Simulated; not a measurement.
input.yaml

```yaml
crystal:
  lattice:
    - [-2.3132292456, 2.3132292456, 2.3132292456]
    - [2.3132292456, -2.3132292456, 2.3132292456]
    - [2.3132292456, 2.3132292456, -2.3132292456]
  atoms:
    - { symbol: Eu, position: [0.0, 0.0, 0.0], spin: 7.31 }
hamiltonian:
  xc: r2scan
  pseudopotentials:
    kind: paw
    paw:
      Eu: "pseudopotentials/Eu.paw"
basis:
  ecutwfc: 500
  fft_grid_basis: typed
kpoints:
  mp_grid: { grid: [13, 13, 13], shift: [0, 0, 0] }
magnetization:
  spin_polarized: true
scf:
  occupations: { method: fermi_dirac, width: 0.05 }
output:
  stress: true
```

Output

```
Warning: where an SCF of this run starts from atoms to list the orders of its open shells, Eu (site 0, from 0) starts with 6.32 μB on its 4f shell and 0.68 μB on its 5d shell, in the place of the 7.31 μB that the deck gives it: its open shells can hold no more by Hund's first rule. To start from spheres of the given moment, type scf.initial_density.shell_occupations: []
Engine: dft, x86_64-unknown-linux-gnu
Pseudopotentials: kind: paw
Pseudopotential: Eu, paw, valence charge 17, recommended cutoff 500 eV (meta_gga) 
Functional definition: r2SCAN
  parameter k0 = 0.174
  parameter k1 = 0.065
  parameter a1 = 4.9479
  exchange = r2scan_x(k0 = k0, k1 = k1, a1 = a1)
  correlation = r2scan_c
Crystal: 1 atoms, lattice volume = 49.513 Å³
Basis set: ecut = 500 eV, 1253 PW (Γ), exchange–correlation on 120×120×120 points (64 copies of the dense FFT grid, shifted against one another)
Bands: 17, of which v1, the nominal top of the filled ones, is band 9 counted from 1 (8 counted from 0)
Symmetry: 48 space group operations
Space group: Im-3m (ITA 229), of the structure as read, at distance tolerance 3.7e-5 Å
Magnetic group: BNS 229.140 (UNI 1642), of the structure as read, at distance tolerance 3.7e-5 Å
k-points: 84 of 2197
Non-local potential: Eu, projectors of the file, l = 0: 3, l = 1: 2, l = 2: 2, l = 3: 3
PAW form: soft (Blöchl's): semilocal exchange-correlation on the pseudo side does not see the compensation charge
PAW frozen core: Eu, regenerated for the run's functional (the file was generated under x = pbe(κ = 0.804, μ = 0.2195149727645171), c = pbe(β = 0.06672455060314922))
PAW one-centre angular grid: Eu, 2702 points (default); XC on 160 Gauss nodes
Initial density: superposition of atomic densities (chi_scale 0.1, normalization cell)
Starting moments: Σ|m| = 7.31 μB on 1 of 1 site
Initial wavefunctions: pseudopotential atomic-orbital guess
Functional: x = r2scan, c = r2scan; τ floored in thin density (d = 2e-4 eV/Å³)
SCF iter   1: F=—  HF=-8778.826300 eV  |F-HF|=—  |Δ(HF+E_count)|=         —  Δρ=5.27e-2 (↑5.27e-2 ↓1.97e-2)  dr2=5.31e-1  dr2_τ=2.24e-3  dr2_m=5.67e-1  M=7.329 μB ∫|m|=7.329 μB  β_m=1.00  ethr=3.10e-3  ⟨swp⟩=5.0  Hψ=12440  notcnv=0
Mixer restart at iter 1: flushing history
spin=Collinear: Kerker preconditioning applied to the charge; magnetization (m = ρ↑ − ρ↓) channel mixes plain (no charge-response kernel on spin).
SCF iter   2: F=—  HF=-8779.259388 eV  |F-HF|=—  |Δ(HF+E_count)|=   4.33e-1  Δρ=1.12e-2 (↑1.12e-2 ↓1.00e-2)  dr2=1.65e-1  dr2_τ=9.48e-3  dr2_m=3.24e-3  M=7.471 μB ∫|m|=7.471 μB  β_m=1.00  ethr=3.10e-3  ⟨swp⟩=2.5  Hψ=6800  notcnv=0  defer=159  κ⁻¹=1.0e0(r=1)
SCF iter   3: F=—  HF=-8779.557130 eV  |F-HF|=—  |Δ(HF+E_count)|=   2.98e-1  Δρ=7.40e-3 (↑7.40e-3 ↓7.12e-3)  dr2=8.22e-2  dr2_τ=1.23e-3  dr2_m=6.41e-4  M=7.602 μB ∫|m|=7.602 μB  β_m=1.00  ethr=9.68e-4  ⟨swp⟩=3.0  Hψ=6260  notcnv=0  defer=163  κ⁻¹=3.1e-2(r=2)
SCF iter   4: F=—  HF=-8779.919272 eV  |F-HF|=—  |Δ(HF+E_count)|=   3.62e-1  Δρ=6.63e-3 (↑6.63e-3 ↓2.85e-3)  dr2=4.31e-2  dr2_τ=2.56e-4  dr2_m=2.35e-3  M=7.840 μB ∫|m|=7.840 μB  β_m=1.00  ethr=4.84e-4  ⟨swp⟩=4.0  Hψ=6854  notcnv=0  defer=164  κ⁻¹=5.9e-3(r=3)
SCF iter   5: F=—  HF=-8780.060895 eV  |F-HF|=—  |Δ(HF+E_count)|=   1.42e-1  Δρ=5.58e-3 (↑5.58e-3 ↓2.28e-3)  dr2=3.61e-2  dr2_τ=1.41e-4  dr2_m=2.08e-3  M=7.942 μB ∫|m|=7.942 μB  β_m=1.00  ethr=2.54e-4  ⟨swp⟩=3.5  Hψ=6886  notcnv=0  defer=165  κ⁻¹=4.3e-4(r=4)
SCF iter   6: F=—  HF=-8780.045528 eV  |F-HF|=—  |Δ(HF+E_count)|=   1.54e-2  Δρ=5.83e-3 (↑5.83e-3 ↓2.34e-3)  dr2=3.76e-2  dr2_τ=1.49e-4  dr2_m=2.40e-3  M=7.945 μB ∫|m|=7.945 μB  β_m=1.00  ethr=2.12e-4  ⟨swp⟩=1.5  Hψ=3763  notcnv=0  defer=164  κ⁻¹=1.7e-5(r=5)
SCF iter   7: F=—  HF=-8780.145710 eV  |F-HF|=—  |Δ(HF+E_count)|=   1.00e-1  Δρ=1.93e-3 (↑1.93e-3 ↓9.29e-4)  dr2=2.23e-3  dr2_τ=4.43e-5  dr2_m=5.74e-4  M=7.734 μB ∫|m|=7.734 μB  β_m=1.00  ethr=2.12e-4  ⟨swp⟩=4.1  Hψ=7403  notcnv=0  defer=160  κ⁻¹=5.0e-6(r=6)
SCF iter   8: F=—  HF=-8780.142751 eV  |F-HF|=—  |Δ(HF+E_count)|=   2.96e-3  Δρ=9.06e-4 (↑9.06e-4 ↓6.39e-4)  dr2=3.50e-4  dr2_τ=5.51e-6  dr2_m=1.62e-4  M=7.664 μB ∫|m|=7.664 μB  β_m=1.00  ethr=1.31e-5  ⟨swp⟩=2.5  Hψ=6565  notcnv=0  defer=134  κ⁻¹=4.2e-6(r=7)
SCF iter   9: F=—  HF=-8780.145885 eV  |F-HF|=—  |Δ(HF+E_count)|=   3.13e-3  Δρ=9.12e-4 (↑9.12e-4 ↓4.35e-4)  dr2=2.84e-4  dr2_τ=3.99e-6  dr2_m=1.08e-4  M=7.685 μB ∫|m|=7.685 μB  β_m=1.00  ethr=2.06e-6  ⟨swp⟩=2.5  Hψ=5525  notcnv=0  defer=130  κ⁻¹=2.4e-6(r=8)
SCF iter  10: F=—  HF=-8780.147257 eV  |F-HF|=—  |Δ(HF+E_count)|=   1.37e-3  Δρ=4.72e-4 (↑4.72e-4 ↓3.30e-4)  dr2=6.83e-5  dr2_τ=2.52e-6  dr2_m=3.99e-5  M=7.725 μB ∫|m|=7.725 μB  β_m=1.00  ethr=1.67e-6  ⟨swp⟩=2.0  Hψ=5227  notcnv=0  defer=128  κ⁻¹=2.6e-5(r=8)
SCF iter  11: F=—  HF=-8780.148854 eV  |F-HF|=—  |Δ(HF+E_count)|=   1.60e-3  Δρ=1.71e-4 (↑1.71e-4 ↓1.47e-4)  dr2=5.28e-6  dr2_τ=8.91e-7  dr2_m=8.69e-6  M=7.813 μB ∫|m|=7.813 μB  β_m=1.00  ethr=4.02e-7  ⟨swp⟩=2.7  Hψ=5745  notcnv=0  defer=128  κ⁻¹=2.2e-5(r=8)
SCF iter  12: F=—  HF=-8780.149049 eV  |F-HF|=—  |Δ(HF+E_count)|=   1.96e-4  Δρ=1.03e-4 (↑1.03e-4 ↓1.01e-4)  dr2=1.44e-6  dr2_τ=3.33e-7  dr2_m=2.67e-6  M=7.840 μB ∫|m|=7.840 μB  β_m=1.00  ethr=3.10e-8  ⟨swp⟩=2.4  Hψ=4953  notcnv=0  defer=128  κ⁻¹=2.0e-5(r=8)
SCF iter  13: F=—  HF=-8780.149193 eV  |F-HF|=—  |Δ(HF+E_count)|=   1.44e-4  Δρ=5.23e-5 (↑5.23e-5 ↓4.35e-5)  dr2=4.49e-7  dr2_τ=4.17e-8  dr2_m=8.14e-7  M=7.857 μB ∫|m|=7.857 μB  β_m=1.00  ethr=8.49e-9  ⟨swp⟩=2.7  Hψ=4639  notcnv=0  defer=128  κ⁻¹=2.8e-6(r=8)
SCF iter  14: F=—  HF=-8780.149227 eV  |F-HF|=—  |Δ(HF+E_count)|=   3.35e-5  Δρ=2.59e-5 (↑2.59e-5 ↓1.42e-5)  dr2=3.70e-7  dr2_τ=6.18e-9  dr2_m=7.41e-8  M=7.872 μB ∫|m|=7.872 μB  β_m=1.00  ethr=2.64e-9  ⟨swp⟩=3.5  Hψ=5247  notcnv=0  defer=128  κ⁻¹=1.8e-6(r=8)
SCF iter  15: F=—  HF=-8780.149225 eV  |F-HF|=—  |Δ(HF+E_count)|=   1.02e-6  Δρ=1.33e-5 (↑1.33e-5 ↓1.17e-5)  dr2=4.93e-8  dr2_τ=2.85e-9  dr2_m=4.11e-8  M=7.869 μB ∫|m|=7.869 μB  β_m=1.00  ethr=2.18e-9  ⟨swp⟩=2.1  Hψ=4302  notcnv=0  defer=128  κ⁻¹=2.6e-6(r=8)
SCF iter  16: F=—  HF=-8780.149225 eV  |F-HF|=—  |Δ(HF+E_count)|=   1.28e-7  Δρ=1.12e-5 (↑1.04e-5 ↓1.12e-5)  dr2=2.17e-8  dr2_τ=2.74e-9  dr2_m=4.33e-8  M=7.875 μB ∫|m|=7.875 μB  β_m=1.00  ethr=2.90e-10  ⟨swp⟩=3.6  Hψ=5393  notcnv=0  defer=128  κ⁻¹=5.9e-6(r=8)
SCF iter  17: F=—  HF=-8780.149226 eV  |F-HF|=—  |Δ(HF+E_count)|=   1.05e-6  Δρ=1.01e-5 (↑1.01e-5 ↓5.03e-6)  dr2=3.80e-8  dr2_τ=6.33e-10  dr2_m=1.39e-8  M=7.871 μB ∫|m|=7.871 μB  β_m=1.00  ethr=1.28e-10  ⟨swp⟩=3.3  Hψ=5353  notcnv=0  defer=128  κ⁻¹=2.7e-5(r=8)
SCF iter  18: F=-8780.149227 eV  HF=-8780.149227 eV  |F-HF|=4.59e-8  |Δ(HF+E_count)|=   1.06e-7  Δρ=4.30e-6 (↑4.30e-6 ↓3.86e-6)  dr2=1.44e-9  dr2_τ=2.54e-10  dr2_m=6.77e-9  M=7.873 μB ∫|m|=7.873 μB  ethr=1.28e-10  ⟨swp⟩=6.5  Hψ=15697  notcnv=0
SCF 1 converged in 18 iterations: F = -8780.149227 eV  dr2 = 1.44e-9
this state was not tested for a lower state beside it, because the mixer in use, unlike msr1, does not test its closes by its own steps (another_mixer; see scf.mixing.algorithm and scf.lower_state_search)
SCF converged after 18 iterations
Magnetization: 7.8732 μB (12.4366 up, 4.5634 down)
Absolute magnetization: 7.8732 μB (∫|ρ↑−ρ↓|, with the PAW one-centre terms)
Spin contamination: 0.0076 ħ² per cell (⟨S²⟩ above its minimum at these occupations)
Per-site moments (μB) at R_I (Å): [(7.336490664832768, 1.652735115460038)]
Free energy (F): -8780.149227 eV
Harris-Foulkes:  -8780.149227 eV  (|F-HF|=4.59e-8)
Internal energy: -8780.134310 eV  (E = F + TS)
E sigma→0 (E₀):  -8780.141769 eV
Entropy (-TS):   -0.014916 eV (-14.916 meV/atom)
Fermi energy:    7.487797 eV
--- Per-component energies (eV) ---
  E_band       = -81.662358
  E_kinetic    = 347.009739
  E_local      = -2307.439108  (includes V_loc(G=0)·N_el)
  E_nonlocal   = 477.916880
  E_hartree    = 917.223366
  E_xc         = -168.075949
  E_vxc        = -221.693087  (∫ρ·V_xc dr)
  E_paw        = -6410.305473  (= ΣΔE_a)
  E_vpaw       = -225.070826  (= ΣTr[D̂ρ^β])
  E_aug_tail   = 0.000000  (compensation charges beyond the density's cutoff)
  E_vtau       = 13.168408  (kinetic-family band-sum trace: ∫τ·v_τ [+ j·A + Jᵃ·Aᵃ] dr)
  E_ewald      = -1636.744509
  E_core_change = 0.280744  (= ΣΔE_core)
  E_smearing   = -0.014916  (= −TS)
  E_closure    = 0.000000  (closes the sum)
  Σ components = -8780.149227   (vs F -8780.149227, Δ=0.00e0)
--- Stress (GPa, compression-positive) ---
       -1.375165      -0.000000      -0.000000
        0.000000      -1.375165       0.000000
        0.000000      -0.000000      -1.375165
  P = ⅓ Tr σ = -1.3752 GPa (-13.752 kbar)
```

With an open f shell the SCF can settle in more than one state.

The r2SCAN equation of state behind this took 3.4 s (wall time) on 4 threads (processor not recorded). The program was a development build.
